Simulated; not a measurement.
Single points with PBE, PAW, spin-restricted, at the geometries given.

**Question.** Rank them by formation energy per atom at these unrelaxed geometries, against the elements' usual phases, most negative first.
A.
TiGaO3 (420 eV, 6×6×6 mesh on the cell that ran, as a rule the primitive one, fermi-dirac 0.0149 eV)
```
Ga Ti O
1.0
     2.32574   -4.50123    0.00000
     2.32574   -1.64977   -4.18800
     5.51869    0.00000    0.00000
Ga Ti O
2 2 6
Direct
  0.64200 0.64200 0.07400
  0.35800 0.35800 0.92600
  0.85800 0.85800 0.42600
  0.14200 0.14200 0.57400
  0.05500 0.75000 0.75000
  0.44500 0.05500 0.75000
  0.75000 0.44500 0.75000
  0.94500 0.25000 0.25000
  0.55500 0.94500 0.25000
  0.25000 0.55500 0.25000
```
B.
TiSi3 (420 eV, 10×10×10 mesh on the cell that ran, as a rule the primitive one, fermi-dirac 0.1 eV)
```
Ti Si
1.0
     0.00000    3.60865    0.00000
     3.60865    0.00000    0.00000
     1.80433    1.80433   -4.15914
Ti Si
1 3
Direct
  0.00000 0.00000 0.00000
  0.50000 0.50000 0.00000
  0.75000 0.25000 0.50000
  0.25000 0.75000 0.50000
```
C.
TiAgP (420 eV, 7×7×4 mesh on the cell that ran, as a rule the primitive one, methfessel-paxton 0.0534 eV)
```cif
data_structure
_symmetry_space_group_name_H-M 'P6_3/mmc'
_symmetry_Int_Tables_number 194
_cell_length_a 4.0252
_cell_length_b 4.0252
_cell_length_c 7.9036
_cell_angle_alpha 90.000
_cell_angle_beta 90.000
_cell_angle_gamma 120.000
_cell_volume 110.90
loop_
_atom_site_label
_atom_site_type_symbol
_atom_site_symmetry_multiplicity
_atom_site_Wyckoff_symbol
_atom_site_fract_x
_atom_site_fract_y
_atom_site_fract_z
_atom_site_occupancy
Ti1 Ti 2 a 0.00000 0.00000 0.50000 1
P1 P 2 d 0.33333 0.66667 0.75000 1
Ag1 Ag 2 c 0.33333 0.66667 0.25000 1
```

**Answer.** A (-2.25 eV), B (-0.11 eV), C (0.05 eV).

Origins: TiAgP, a known structure type with other elements, at an estimated volume; TiSi3, a known structure type with other elements, at an estimated volume; TiGaO3, a known structure type with other elements, at an estimated volume. Caveats for one or more cells: many states at the Fermi level without spin polarisation, so a magnetic state may lie lower; correlation that this level lacks may open a gap in such a compound.

Timing: 3 timed runs behind this (inputs of 4 to 10 atoms) needed 31 s to 1.8 min of wall time each, on one thread (processor not recorded). The program was a development build.
